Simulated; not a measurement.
The calculation used DFT PBE, scalar-relativistic, plane waves, PAW. Settings: cutoff 420 eV, Γ-centred meshes spaced at most about 0.3 Å⁻¹, and about 0.25 Å⁻¹ or finer for metals (2π included), Gaussian smearing. No spin polarisation.

All energies are static (0 K, no zero-point motion).

Compare these two cells of AlIn₂Sb₃, each relaxed at this level.

A.

```yaml
crystal:
  lattice:
    - [-2.29413, 2.29413, 9.75930]
    - [2.29413, -2.29413, 9.75930]
    - [2.29413, 2.29413, -9.75930]
  atoms:
    - { symbol: Al, position: [0.50000, 0.50000, 0.00000] }
    - { symbol: In, position: [0.83677, 0.83677, 0.00000] }
    - { symbol: In, position: [0.16323, 0.16323, 0.00000] }
    - { symbol: Sb, position: [0.57575, 0.07575, 0.50000] }
    - { symbol: Sb, position: [0.25000, 0.75000, 0.50000] }
    - { symbol: Sb, position: [0.92425, 0.42425, 0.50000] }
```

B.

```yaml
crystal:
  lattice:
    - [4.57816, 0.00000, 0.00000]
    - [-2.28908, 3.96480, 0.00000]
    - [0.00000, 0.00000, 22.65092]
  atoms:
    - { symbol: Al, position: [0.33333, 0.66667, 0.99721] }
    - { symbol: Al, position: [0.33333, 0.66667, 0.66903] }
    - { symbol: In, position: [0.66667, 0.33333, 0.16217] }
    - { symbol: In, position: [0.66667, 0.33333, 0.50572] }
    - { symbol: In, position: [0.66667, 0.33333, 0.83405] }
    - { symbol: In, position: [0.33333, 0.66667, 0.33381] }
    - { symbol: Sb, position: [0.66667, 0.33333, 0.28870] }
    - { symbol: Sb, position: [0.66667, 0.33333, 0.63285] }
    - { symbol: Sb, position: [0.66667, 0.33333, 0.96108] }
    - { symbol: Sb, position: [0.33333, 0.66667, 0.11668] }
    - { symbol: Sb, position: [0.33333, 0.66667, 0.46043] }
    - { symbol: Sb, position: [0.33333, 0.66667, 0.78847] }
```

**Question.** Which is lower in energy, and by how much?

**Answer.** A is lower, by 16 meV/atom. A has Al and In ordered on zinc blende sites, space group I-4m2 (No. 119), 34.2 Å³/atom and no gap on its mesh; B has Al and In ordered on wurtzite sites, space group P3m1 (No. 156), 34.3 Å³/atom and no gap. Counting Sb atoms around Al and In (those within 1.25 times the shortest such distance or 1.15 times the sum of covalent radii, 1.27 where that leaves under three), A and B both have Al 4, In 4. Both come from invented guesses.

The k mesh leaves some 4 meV/atom of noise in the energy of each metallic cell. Spin–orbit coupling, which can matter for Sb, is left out. The zero gap of I-4m2, P3m1 may come from the functional, which often closes small gaps. Cells relaxed within their symmetry can be saddle points.
